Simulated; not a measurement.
# PrSb: from a guess to a relaxed structure, part 2 of 2

The task: take a trial cell of PrSb to zero force and stress.

DFT PBE, scalar-relativistic, plane waves, PAW; 4f electrons in the core of a trivalent norm-conserving potential. The steps go on from the part before.

### 4 Relaxation on the finer mesh

The end of the coarse run is made exact in the group found at a tolerance of 0.06 Å and reduced to its primitive cell.

Contents of input.yaml:

```yaml
crystal:
  lattice:
    - [0.0, 3.2207393855, 3.2207393855]
    - [3.2207393855, 0.0, 3.2207393855]
    - [3.2207393855, 3.2207393855, 0.0]
  atoms:
    - { symbol: Pr, position: [0.5, 0.5, 0.5] }
    - { symbol: Sb, position: [0.0, 0.0, 0.0] }
basis:
  ecutwfc: 660
kpoints:
  mp_grid: { grid: [16, 16, 16] }
hamiltonian:
  xc: pbe
  pseudopotentials:
    kind: paw
    paw: { Pr: "pseudopotentials/pbe/nc/lanthanide_3plus/Pr.nc.paw" }
scf:
  occupations: { method: gaussian, width: 0.1 }
output:
  forces: true
  stress: true
  eigenvalues: true
  write_density: true
  write_potential: true
  elf: true
  volumetric_format: npy
relax:
  adjacent_minimum: "off"
  f_tol: 0.01
  max_steps: 80
  cell: { stress_tol: 0.05 }
```

Run with:

```sh
$ dft run input.yaml --threads 1 --pin off --max-ram 2560MiB --backend cpu --events-out ev --progress --plain --runs-dir out
```

The log of the run:

```text
Warning: RAYON_NUM_THREADS=1 ignored (pool sized by the plan → 1); use --threads N
Pr: read from a norm-conserving record beside PAW files; such a site has no one-centre terms, and under a hybrid no exact exchange with its core (scaled_semilocal), whatever hamiltonian.pseudopotentials.frozen_core_exchange says
Engine: dft, x86_64-unknown-linux-gnu
Pseudopotentials: kind: paw
Pseudopotential: Pr, nc, valence charge 11, recommended cutoff 653.07327 eV (normal), <dir>
Pseudopotential: Sb, paw, valence charge 15, recommended cutoff 420 eV (normal), Sb.paw
Functional definition: PBE
  parameter kappa = 0.804
  parameter beta = 0.06672455060314922
  exchange = pbe_x(kappa = kappa, mu = beta*pi^2/3)
  correlation = pbe_c(beta = beta)
Crystal: 2 atoms, lattice volume = 66.819 Å³
Basis set: ecut = 660 eV, 2637 PW (Γ), exchange–correlation on 80×80×80 points (8 copies of the dense FFT grid, shifted against one another)
Bands: 17, of which v1, the nominal top of the filled ones, is band 13 counted from 1 (12 counted from 0)
Symmetry: 48 space group operations
Space group: Fm-3m (ITA 225), of the structure as read, at distance tolerance 4.1e-5 Å
k-points: 145 of 4096
Non-local potential: Pr, projectors of the file, l = 0: 2, l = 1: 2, l = 2: 2, l = 3: 1
Non-local potential: Sb, projectors of the file, l = 0: 2, l = 1: 2, l = 2: 2, l = 3: 2
PAW form: soft (Blöchl's): semilocal exchange-correlation on the pseudo side does not see the compensation charge
PAW one-centre angular grid: Sb, 590 points (default); XC on 64 Gauss nodes
Initial density: superposition of atomic densities (chi_scale 0.1, normalization cell, long waves kept (reshape's long-wave potential 0.00 eV rms))
Initial wavefunctions: pseudopotential atomic-orbital guess
Functional: x = pbe(κ = 0.804, μ = 0.2195149727645171), c = pbe(β = 0.06672455060314922)
SCF iter   1: F=—  HF=-7489.766699 eV  |F-HF|=—  |Δ(HF+E_count)|=         —  Δρ=2.99e-2  dr2=9.97e-1  ethr=3.10e-3  ⟨swp⟩=5.8  Hψ=13121  notcnv=0
preconditioner: auto → Kerker (q_TF=auto, 2.331 Å⁻¹)  [metal: Δε(μ)=0.046 eV  Ē_g=5.749 eV  σ=0.100 eV  W_gap=0.25  n_scr=14 (ndim 8)  ℏωp=12.8 eV  f_vac=0.000  D(μ)=0.44/eV (n_scr^D=0)]
SCF iter   2: F=—  HF=-7489.501018 eV  |F-HF|=—  |Δ(HF+E_count)|=   2.66e-1  Δρ=1.52e-2  dr2=2.22e-1  ethr=3.10e-3  ⟨swp⟩=3.1  Hψ=5795  notcnv=0  defer=1
SCF iter   3: F=—  HF=-7489.455014 eV  |F-HF|=—  |Δ(HF+E_count)|=   4.60e-2  Δρ=4.43e-3  dr2=1.34e-2  ethr=8.54e-4  ⟨swp⟩=3.6  Hψ=4854  notcnv=0  defer=1
SCF iter   4: F=—  HF=-7489.456745 eV  |F-HF|=—  |Δ(HF+E_count)|=   1.73e-3  Δρ=1.28e-3  dr2=2.06e-3  ethr=5.16e-5  ⟨swp⟩=2.6  Hψ=3841  notcnv=0  defer=1
SCF iter   5: F=—  HF=-7489.456892 eV  |F-HF|=—  |Δ(HF+E_count)|=   1.47e-4  Δρ=2.46e-4  dr2=5.92e-5  ethr=7.93e-6  ⟨swp⟩=2.0  Hψ=3039  notcnv=0  defer=1
SCF iter   6: F=—  HF=-7489.456913 eV  |F-HF|=—  |Δ(HF+E_count)|=   2.08e-5  Δρ=5.90e-5  dr2=2.88e-6  ethr=2.28e-7  ⟨swp⟩=2.6  Hψ=4058  notcnv=0  defer=1
SCF iter   7: F=-7489.456914 eV  HF=-7489.456914 eV  |F-HF|=3.53e-8  |Δ(HF+E_count)|=   1.14e-6  Δρ=8.55e-6  dr2=3.19e-8  ethr=3.85e-10  ⟨swp⟩=8.7  Hψ=20004  notcnv=0
SCF 1 converged in 7 iterations: F = -7489.456914 eV  dr2 = 3.19e-8
relax step   1: F+E_penalty+E_count = -7489.45691415 eV  Δ(F+E_penalty+E_count) = +0.000e0 eV  max|allowed force component| = 1.065e-29 eV/Å  Δτ_max = 0.0000 Å  P = -0.167 GPa  Ω = 66.819 Å³  (7 SCF iters, dr2 threshold 1.00e-7 eV, accepted)
Crystal: 2 atoms, lattice volume = 66.487 Å³
Initial density: handed on by an earlier stage of this run
Initial wavefunctions: those handed on with the density
iter 1 solved again at ethr=2.99e-7 eV; its pass at ethr=3.10e-3 eV (dr2=7.77e-5 eV) is discarded
SCF iter   1: F=—  HF=-7489.457008 eV  |F-HF|=—  |Δ(HF+E_count)|=         —  Δρ=2.12e-4  dr2=7.93e-5  ethr=2.99e-7  ⟨swp⟩=3.0  Hψ=15663  notcnv=0
preconditioner: auto → Kerker (q_TF=auto, 2.333 Å⁻¹)  [metal: Δε(μ)=0.054 eV  Ē_g=6.175 eV  σ=0.100 eV  W_gap=0.29  n_scr=14 (ndim 8)  ℏωp=12.9 eV  f_vac=0.000  D(μ)=0.32/eV (n_scr^D=0)]
SCF iter   2: F=—  HF=-7489.456991 eV  |F-HF|=—  |Δ(HF+E_count)|=   1.70e-5  Δρ=1.19e-4  dr2=2.37e-5  ethr=2.99e-7  ⟨swp⟩=1.7  Hψ=2595  notcnv=0
SCF iter   3: F=—  HF=-7489.456983 eV  |F-HF|=—  |Δ(HF+E_count)|=   8.01e-6  Δρ=2.20e-5  dr2=4.81e-7  ethr=9.12e-8  ⟨swp⟩=2.0  Hψ=3030  notcnv=0
SCF iter   4: F=—  HF=-7489.456983 eV  |F-HF|=—  |Δ(HF+E_count)|=   4.90e-8  Δρ=1.03e-5  dr2=1.34e-7  ethr=2.67e-10  ⟨swp⟩=10.8  Hψ=19475  notcnv=0
SCF iter   5: F=-7489.456983 eV  HF=-7489.456983 eV  |F-HF|=5.56e-10  |Δ(HF+E_count)|=   5.46e-9  Δρ=2.25e-6  dr2=3.68e-9  ethr=2.67e-10  ⟨swp⟩=9.0  Hψ=15356  notcnv=0
SCF 2 converged in 5 iterations: F = -7489.456983 eV  dr2 = 3.68e-9
relax step   2: F+E_penalty+E_count = -7489.45698289 eV  Δ(F+E_penalty+E_count) = -6.874e-5 eV  max|allowed force component| = 1.256e-29 eV/Å  Δτ_max = 0.0000 Å  P = +0.106 GPa  Ω = 66.487 Å³  energy of the carried Pulay correction = +4.755e-6 eV  (5 SCF iters, dr2 threshold 6.95e-8 eV, accepted)
Crystal: 2 atoms, lattice volume = 66.616 Å³
iter 1 solved again at ethr=4.73e-8 eV; its pass at ethr=3.10e-3 eV (dr2=1.23e-5 eV) is discarded
SCF iter   1: F=—  HF=-7489.457027 eV  |F-HF|=—  |Δ(HF+E_count)|=         —  Δρ=8.23e-5  dr2=1.19e-5  ethr=4.73e-8  ⟨swp⟩=3.0  Hψ=15744  notcnv=0
preconditioner: auto → Kerker (q_TF=auto, 2.332 Å⁻¹)  [metal: Δε(μ)=0.059 eV  Ē_g=6.174 eV  σ=0.100 eV  W_gap=0.32  n_scr=14 (ndim 8)  ℏωp=12.9 eV  f_vac=0.000  D(μ)=0.32/eV (n_scr^D=0)]
SCF iter   2: F=—  HF=-7489.457024 eV  |F-HF|=—  |Δ(HF+E_count)|=   2.57e-6  Δρ=4.60e-5  dr2=3.57e-6  ethr=4.60e-8  ⟨swp⟩=1.7  Hψ=2589  notcnv=0
SCF iter   3: F=—  HF=-7489.457023 eV  |F-HF|=—  |Δ(HF+E_count)|=   1.05e-6  Δρ=7.96e-6  dr2=6.08e-8  ethr=1.37e-8  ⟨swp⟩=2.0  Hψ=3036  notcnv=0
SCF iter   4: F=-7489.457023 eV  HF=-7489.457023 eV  |F-HF|=1.20e-9  |Δ(HF+E_count)|=   8.59e-9  Δρ=3.71e-6  dr2=1.70e-8  ethr=1.08e-10  ⟨swp⟩=8.5  Hψ=16138  notcnv=0
SCF 3 converged in 4 iterations: F = -7489.457023 eV  dr2 = 1.70e-8
relax step   3: F+E_penalty+E_count = -7489.45702329 eV  Δ(F+E_penalty+E_count) = -4.040e-5 eV  max|allowed force component| = 5.193e-29 eV/Å  Δτ_max = 0.0000 Å  P = -0.001 GPa  Ω = 66.616 Å³  energy of the carried Pulay correction = +2.909e-6 eV  (4 SCF iters, dr2 threshold 2.81e-8 eV, accepted)
Initial wavefunctions: pseudopotential atomic-orbital guess (no wavefunctions were taken with the density)
iter 1 solved again at ethr=2.67e-7 eV; its pass at ethr=3.10e-3 eV (dr2=6.95e-5 eV) is discarded
SCF iter   1: F=—  HF=-7489.457020 eV  |F-HF|=—  |Δ(HF+E_count)|=         —  Δρ=4.00e-6  dr2=1.93e-8  ethr=2.67e-7  ⟨swp⟩=3.8  Hψ=20336  notcnv=0
eigensolver tolerance schedule: the retry pair's looser diagonalisation over-reported the residual by 3605.24 of it (diagonalisation noise at 0.45 of the residual, at the tolerance the schedule requests for it); recorded, not acted on — ethr = c·dr2/N_el stays at c = 1.0e-1
preconditioner: auto → Kerker (q_TF=auto, 2.332 Å⁻¹)  [metal: Δε(μ)=0.058 eV  Ē_g=6.172 eV  σ=0.100 eV  W_gap=0.32  n_scr=14 (ndim 8)  ℏωp=12.9 eV  f_vac=0.000  D(μ)=0.32/eV (n_scr^D=0)]
SCF iter   2: F=—  HF=-7489.457020 eV  |F-HF|=—  |Δ(HF+E_count)|=   2.79e-7  Δρ=2.65e-6  dr2=8.89e-9  ethr=7.41e-11  ⟨swp⟩=2.6  Hψ=4844  notcnv=0
SCF iter   3: F=—  HF=-7489.457020 eV  |F-HF|=—  |Δ(HF+E_count)|=  5.89e-10  Δρ=8.45e-7  dr2=9.48e-10  ethr=3.42e-11  ⟨swp⟩=2.0  Hψ=3436  notcnv=0
SCF iter   4: F=—  HF=-7489.457020 eV  |F-HF|=—  |Δ(HF+E_count)|=  8.55e-11  Δρ=1.95e-7  dr2=3.60e-11  ethr=3.65e-12  ⟨swp⟩=2.0  Hψ=3073  notcnv=0
SCF iter   5: F=-7489.457020 eV  HF=-7489.457020 eV  |F-HF|=9.09e-13  |Δ(HF+E_count)|=  1.27e-11  Δρ=3.89e-8  dr2=6.49e-13  ethr=1.00e-12  ⟨swp⟩=6.2  Hψ=11646  notcnv=0
SCF 4 converged in 5 iterations: F = -7489.457020 eV  dr2 = 6.49e-13
relax step   4: F+E_penalty+E_count = -7489.45702037 eV  Δ(F+E_penalty+E_count) = +2.918e-6 eV  max|allowed force component| = 4.865e-29 eV/Å  Δτ_max = 0.0000 Å  P = -0.000 GPa  Ω = 66.616 Å³  stress off target by 4.24e-4 GPa  SCF on the basis re-selected at this cell (its energy is not comparable with the rows above)  (5 SCF iters)
basis re-selected at this cell: Δ(F+E_penalty+E_count) = +2.918e-6 eV, ΔP = +0.000 GPa vs the last step (what re-selecting the basis moved, of the pressure what is left beyond the Pulay correction that the steps carried, after the strain that the cell walked since its last selection, with what the two solves' SCF thresholds leave and, on support functions, any second-order correction that the steps lacked; it is no measure of the basis error at this ecutwfc). This SCF's stress stands 4.24e-4 GPa from its target on what of the cell is left free (relax.cell.stress_tol is 5.00e-2 GPa) and its largest allowed force component is 4.86e-29 eV/Å (relax.f_tol is 1.00e-2 eV/Å): within both
SCF converged after 5 iterations
Free energy (F): -7489.457020 eV
Harris-Foulkes:  -7489.457020 eV  (|F-HF|=9.09e-13)
Internal energy: -7489.455411 eV  (E = F + TS)
E sigma→0 (E₀):  -7489.456215 eV
Entropy (-TS):   -0.001610 eV (-0.805 meV/atom)
Fermi energy:    9.837612 eV
--- Per-component energies (eV) ---
  E_band       = -234.656211
  E_kinetic    = 440.134880
  E_local      = -2126.112855  (includes V_loc(G=0)·N_el)
  E_nonlocal   = 425.744884
  E_hartree    = 896.992070
  E_xc         = -371.928266
  E_vxc        = -270.954439  (∫ρ·V_xc dr)
  E_paw        = -4577.009150  (= ΣΔE_a)
  E_vpaw       = -497.452812  (= ΣTr[D̂ρ^β])
  E_aug_tail   = -0.000000  (compensation charges beyond the density's cutoff)
  E_ewald      = -2177.276973
  E_smearing   = -0.001610  (= −TS)
  E_closure    = -0.000000  (closes the sum)
  Σ components = -7489.457020   (vs F -7489.457020, Δ=0.00e0)
--- Forces (eV/Å), atoms counted from 1 ---
  atom   1  Pr     0.00000000    -0.00000000    -0.00000000
  atom   2  Sb    -0.00000000     0.00000000    -0.00000000
  max |Σ_I F_I| component: 8.78e-29 eV/Å
--- Stress (GPa, compression-positive) ---
       -0.000424      -0.000000      -0.000000
       -0.000000      -0.000424      -0.000000
       -0.000000      -0.000000      -0.000424
  P = ⅓ Tr σ = -0.0004 GPa (-0.004 kbar)
--- Band table (eV; the first three rows and the last of 145) ---
  k-point 0: bands = ["-26.6794", "-18.0910", "-18.0910", "-18.0623", "-18.0623", "-18.0623", "-8.5465", "-8.5465", "-8.5465", "0.5122", "10.4735", "10.4735", "10.4735", "10.8078", "10.8078", "10.8078", "11.4325"]
  k-point 1: bands = ["-26.6790", "-18.0911", "-18.0911", "-18.0623", "-18.0622", "-18.0622", "-8.5554", "-8.5465", "-8.5465", "0.5526", "9.9788", "10.1113", "10.1113", "10.9074", "10.9074", "11.0735", "11.8109"]
  k-point 2: bands = ["-26.6779", "-18.0913", "-18.0913", "-18.0622", "-18.0620", "-18.0620", "-8.5805", "-8.5467", "-8.5467", "0.6702", "9.2401", "9.5861", "9.5861", "11.0617", "11.0617", "11.2733", "12.5251"]
  k-point 144: bands = ["-26.6666", "-18.0918", "-18.0873", "-18.0611", "-18.0611", "-18.0589", "-8.6647", "-8.6647", "-8.6161", "1.4805", "7.8189", "8.0190", "8.0190", "12.1104", "12.1104", "13.0313", "13.4772"]
--- Relaxed structure (3 steps of the walk, 3 accepted, 1 SCFs on fresh bases) ---
  F+E_penalty+E_count = -7489.45702037 eV   max|allowed force component| = 4.865e-29 eV/Å   (the final SCF, on the basis selected at the relaxed cell)
  cell:  # Å, volume = 66.6155 Å³
    - [-6.623983642764267e-34, 3.2174750758663415, 3.2174750758663415]
    - [3.2174750758663415, -1.019074406579118e-34, 3.2174750758663415]
    - [3.2174750758663415, 3.2174750758663415, -5.09537203289559e-34]
  atoms:
    - { symbol: Pr, position: [0.49999999999999994, 0.49999999999999994, 0.49999999999999994] }
    - { symbol: Sb, position: [5.839624807441034e-37, -1.0511324653217108e-36, -1.3625791217101817e-36] }
```

It took 2.6 min on 1 thread of Intel Xeon at 2.50GHz (Skylake/Cascade Lake), shared host; peak memory 0.6 GiB.

Relaxation path:

| step | energy from step 1 (eV/cell) | largest force component (eV/Å) | pressure (GPa) | volume (Å³) |
| --- | --- | --- | --- | --- |
| 1 | 0.0000 | 0.0000 | -0.17 | 66.82 |
| 2 | -0.0001 | 0.0000 | 0.11 | 66.49 |
| 3 | -0.0001 | 0.0000 | 0.00 | 66.62 |
| 4 | -0.0001 | 0.0000 | 0.00 | 66.62 |

Step 1 is the start. Step 4 repeats the geometry before it on a plane-wave basis chosen anew for that cell, so its energy need not be comparable with the rows above.

Lengths and angles in the start's conventional setting:

|  | before | after | change |
| --- | --- | --- | --- |
| a (Å) | 6.441 | 6.435 | -0.1 % |
| b (Å) | 6.441 | 6.435 | -0.1 % |
| c (Å) | 6.441 | 6.435 | -0.1 % |
| volume (Å³/atom) | 33.41 | 33.31 | -0.3 % |
| shortest distance (Å) | 3.221 | 3.217 | -0.1 % |
| space group (0.01 Å) | Fm-3m | Fm-3m | same |

Forces and stress were held to the start's 48 operations: a distortion of lower symmetry was not tested.

The maps below are laid out on this run's own conventional cell (a, b, c = 6.435, 6.435, 6.435 Å).

Density in a lattice plane of the grid's cell (edges 6.43 and 6.43 Å, at 0.000 of the third edge), which holds Pr and Sb.

Ten even steps from ' ' (0.06 e/Å³) to '@' (23.16 e/Å³):
```
++--..                                      ..--
..                                              
                                                
                                                
                                                
                                                
                                                
                        ..                      
                    ..--++--..                  
                    ::**@@**::                  
                    ..--++--..                  
                        ..                      
                                                
                                                
                                                
                                                
                                                
..                                              
++--..                                      ..--
@@**::                                      ::**
```
Columns run along the first of these edges and rows up along the second, over one cell in 24 and 20 even steps from the bottom left corner. Atoms in the plane (fractional): Pr at (0.00, 0.50), Pr at (0.50, 1.00), Sb at (0.00, 0.00), Sb at (0.50, 0.50).

ELF in the same plane.

Ten even steps from ' ' (0.00) to '@' (0.88):
```
    ..--++**--::**@@@@++::++@@@@**::--**++--..  
..::--==****--..--##@@@@@@@@@@##--..--****==--::
====++**##**--....--**%%%%%%**--....--**##**++==
**********==::......::------::......::==********
--------::::::::::--------------::::::::::------
----::......::==******************==::......::--
%%%%**--....--**##**++======++**##**--....--**%%
@@@@@@##--..--****==--::..::--==****--..--##@@@@
::++@@@@**::--**++--..      ..--++**--::**@@@@++
  ..##@@##----**++--..      ..--++**----##@@##..
::++@@@@**::--**++--..      ..--++**--::**@@@@++
@@@@@@##--..--****==--::..::--==****--..--##@@@@
%%%%**--....--**##**++======++**##**--....--**%%
----::......::==******************==::......::--
--------::::::::::--------------::::::::::------
**********==::......::------::......::==********
====++**##**--....--**%%%%%%**--....--**##**++==
..::--==****--..--##@@@@@@@@@@##--..--****==--::
    ..--++**--::**@@@@++::++@@@@**::--**++--..  
    ..--++**----##@@##..  ..##@@##----**++--..  
```
Columns run along the first of these edges and rows up along the second, over one cell in 24 and 20 even steps from the bottom left corner. Atoms in the plane (fractional): Pr at (0.00, 0.50), Pr at (0.50, 1.00), Sb at (0.00, 0.00), Sb at (0.50, 0.50).

Both are smooth fields of the valence electrons: close to the nuclei they are not physical.

Outside the cores ELF peaks at 0.66 beside Sb, off the lines to its neighbours, 1.4 Å from Sb.

### 5 What came out

This closing draws on all 2 parts. Changes of volume or cell count from the first structure of part 1.

| quantity | value |
| --- | --- |
| symmetry at the end (tolerance 0.05 Å) | space group Fm-3m (No. 225) |
| conventional cell | a = 6.435 Å, b = 6.435 Å, c = 6.435 Å, α = 90.00°, β = 90.00°, γ = 90.00° |
| volume | 33.31 Å³/atom |
| energy over the elements | -1.20 eV/atom |
| gap on the mesh | none (metal) |

What this shows: The space group Fm-3m (No. 225) is kept, and the volume per atom grows by 13.5 % from the first guess. A negative formation energy is needed for stability but isn't enough; other structures and compounds were not set against it here. No finished test with a distortion of lower symmetry is shown, so the end may be a saddle point. The runs treat Pr, Sb without spin-orbit coupling. The lanthanide's 4f electrons sit in the core of its potential, so it is trivalent by construction and shows no f bands or moments.

